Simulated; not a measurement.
Level of theory: DFT PBE, scalar-relativistic, plane waves, PAW. All cells share a 420 eV cutoff and Γ-centred k meshes spaced at most about 0.3 Å⁻¹ (about 0.25 or finer for metals, 2π included). No spin polarisation.

Each guess is relaxed in cell and atoms at zero pressure, on a coarse mesh first where it starts far from rest and then on a converged one. The steps can't lower the symmetry of the start, but it can rise. Energies are static (0 K, no zero-point motion).

Two unrelaxed guesses for BaTa3O2:

A.

Space group P-4m2 (No. 115). a = 3.548 Å, b = 3.548 Å, c = 7.777 Å, α = 90.00°, β = 90.00°, γ = 90.00°
```json
{"atom": "Ba", "site": "1a", "symmetry": "-4m2", "x": "0.0000", "y": "0.0000", "z": "0.0000"}
{"atom": "Ta", "site": "1b", "symmetry": "-4m2", "x": "0.5000", "y": "0.5000", "z": "0.0000"}
{"atom": "Ta", "site": "2g", "symmetry": "2mm.", "x": "0.0000", "y": "0.5000", "z": "0.3820"}
{"atom": "O", "site": "2g", "symmetry": "2mm.", "x": "0.0000", "y": "0.5000", "z": "0.7340"}
```

B.

Space group Cmmm (No. 65). a = 5.268 Å, b = 8.827 Å, c = 4.137 Å, α = 90.00°, β = 90.00°, γ = 90.00°
| atom | site | symmetry | x | y | z |
| --- | --- | --- | --- | --- | --- |
| Ba | 2b | mmm | 0.5000 | 0.0000 | 0.0000 |
| Ta | 4i | m2m | 0.5000 | 0.3399 | 0.0000 |
| Ta | 2d | mmm | 0.0000 | 0.0000 | 0.5000 |
| O | 4f | ..2/m | 0.2500 | 0.2500 | 0.5000 |

Question: Which guess leads to the lower structure, and by how much?

Answer: B ends lower, by 0.35 eV/atom. A: P-4m2 at 16.3 Å³/atom → P-4m2 at 18.2 Å³/atom; B: Cmmm at 16.0 Å³/atom → Cmmm at 18.3 Å³/atom. Counting O atoms around Ba and Ta (those within 1.25 times the shortest such distance or 1.15 times the sum of covalent radii, 1.27 where that leaves under three; the shortest distance is added where it exceeds 1.18 times the sum of covalent radii; a slash parts the counts of unlike sites), the end of A has Ba 4, Ta 1/4 and the end of B has Ba 8 from 3.9 Å, Ta 4/4 from 3.6 Å. End of A. Conventional cell: a = 4.601 Å, c = 5.171 Å. Ba is surrounded by 4 O at 2.36 Å, 12 Ta at 3.25–3.56 Å and 4 Ba at 4.60 Å; Ta on a site of symmetry -4m2 has 4 O at 2.36 Å, 4 Ba at 3.25 Å and 8 Ta at 3.37–3.56 Å; around O lie 1 Ta at 1.95 Å, 2 Ba at 2.36 Å and 2 Ta at 2.36 Å; 1 more site not described. End of B. Conventional cell: a = 5.836 Å, b = 13.057 Å, c = 2.887 Å. Ba has 2 Ba at 2.89 Å, 4 Ta at 3.26 Å, 6 Ta at 3.85–4.01 Å and 8 O at 3.86 Å; Ta on a site of symmetry m2m is surrounded by 4 O at 2.19 Å, 4 Ta at 2.89–2.90 Å, 2 Ta at 3.28 Å and 3 Ba at 3.85–4.01 Å; around O lie 4 Ta at 2.19 Å, 4 O at 2.89–2.92 Å and 2 Ta at 3.58 Å; 1 more site not described.

Ends held by symmetry can be saddle points. Spin–orbit coupling, which can matter for Ta, is left out. In Cmmm, P-4m2 an odd number of electrons in the primitive cell allows no gap without spin; a larger cell or a magnetic state could open one. A magnetic state wasn't ruled out in cells without spin, among them Cmmm, P-4m2.
